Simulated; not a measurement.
Theory: DFT PBE, scalar-relativistic, plane waves, PAW. Cutoff 420 eV, Γ-centred meshes of about 0.25 Å⁻¹ or finer for metals and 0.3 Å⁻¹ for insulators (2π included), Gaussian smearing. No spin polarisation.

This relaxed Si2Sn5 cell comes from a structure search over trial cells.

```
CELL_PARAMETERS angstrom
-3.99407 3.99407 2.75660
3.99407 -3.99407 2.75660
3.99407 3.99407 -2.75660
ATOMIC_POSITIONS crystal
Si 0.50000 0.00000 0.50000
Si 0.00000 0.50000 0.50000
Sn 0.70177 0.70177 0.40354
Sn 0.29823 0.29823 0.59646
Sn 0.70177 0.29823 0.00000
Sn 0.29823 0.70177 0.00000
Sn 0.00000 0.00000 0.00000
```

Wave vectors count in units of this cell's reciprocal vectors.

Q: Is this structure dynamically stable?

A: It is unstable on this q mesh. The phonons at Γ go imaginary, to 30i cm⁻¹ at q = (0.00, 0.00, 0.00). (Phonon run: 8×8×8 k mesh, Gaussian smearing of 0.10 eV.) A kick in a repeat of the cell lowered it by 5 meV/atom on a coarse mesh, into I4/mmm, which no converged run confirmed. Around Si lie 2 Si at 2.76 Å, 4 Sn at 2.88 Å and 10 Sn at 3.98–3.99 Å; around Sn on a site of symmetry m2m lie 2 Si at 2.88 Å, 2 Sn at 2.96 Å, 3 Sn at 3.22–3.37 Å and 2 Sn at 3.58 Å; Sn on a site of symmetry 4/mmm has 4 Sn at 3.37 Å, 8 Sn at 3.58 Å and 4 Si at 3.99 Å.

Phonons of metals hang on the k mesh and the smearing.

Wall-clock times, where recorded: PBE cell relaxation (7 atoms), 2.8 min on one thread; PBE phonon run, 6.6 min on 3 threads. They ran on Intel Xeon Platinum 8259CL (Skylake/Cascade Lake). Each time covers all that its run computed. The hosts were shared with other jobs. The program was a development build.
